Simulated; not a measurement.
Below is a relaxed structure of SnSeS. The cell was found from a structure generator's guess, not taken from experiment.

Level of theory: DFT PBE, scalar-relativistic, plane waves, PAW. Cutoff 420 eV, Γ-centred mesh, Gaussian smearing, no spin polarisation.

```
Sn Se S
1.0
     3.94231    0.00000    0.00000
     0.00000    1.91047    6.72495
     0.00000   -1.91047    6.72495
Sn Se S
1 1 1
Direct
  0.50000 0.05833 0.05833
  0.00000 0.93559 0.93559
  0.50000 0.67265 0.67265
```

The zero of energy is the elements' standard structures at the same level; no fitted shifts are applied. The references include grey tin.

Problem. What space group does it have?

Solution. Amm2 (No. 38). Conventional cell: a = 3.942 Å, b = 3.821 Å, c = 13.450 Å. Around Sn lie 2 S at 2.45 Å and 2 Se at 2.57 Å; Se has 2 Sn at 2.57 Å; around S lie 2 Sn at 2.45 Å.

Problem. What is its formation energy per atom?

Solution. −0.291 eV/atom. It lies below the elements, which doesn't yet make it stable against other compounds or structures.

Problem. Is it a metal?

Solution. No, the gap on the 10×10×10 mesh is 0.32 eV.

The last run used a 10×10×10 mesh for its 3-atom cell and Gaussian smearing of 0.02 eV. No dispersion correction is applied, so the spacing and binding between layers, chains or molecules are poorly described. Kohn–Sham gaps at this level usually fall short of measured ones. The reference forms of S and Se are held partly by dispersion forces, which this level lacks. Small gaps are read on the mesh alone, and bands can cross between its points. A structure relaxed within its symmetry needn't be a true minimum.

Wall time of the runs with 3 atoms in the input, where recorded: PBE single point, 4.2 s; PBE cell relaxation, 51 s. They ran on one thread of Intel Xeon 6975P-C (Granite Rapids). Launch command: `dft run input.yaml --threads 1 --pin off --max-ram 3072MiB --backend cpu --events-out ev --progress --plain --runs-dir out`. Each time covers all that its run computed. The hosts were shared, and the program was a development build.
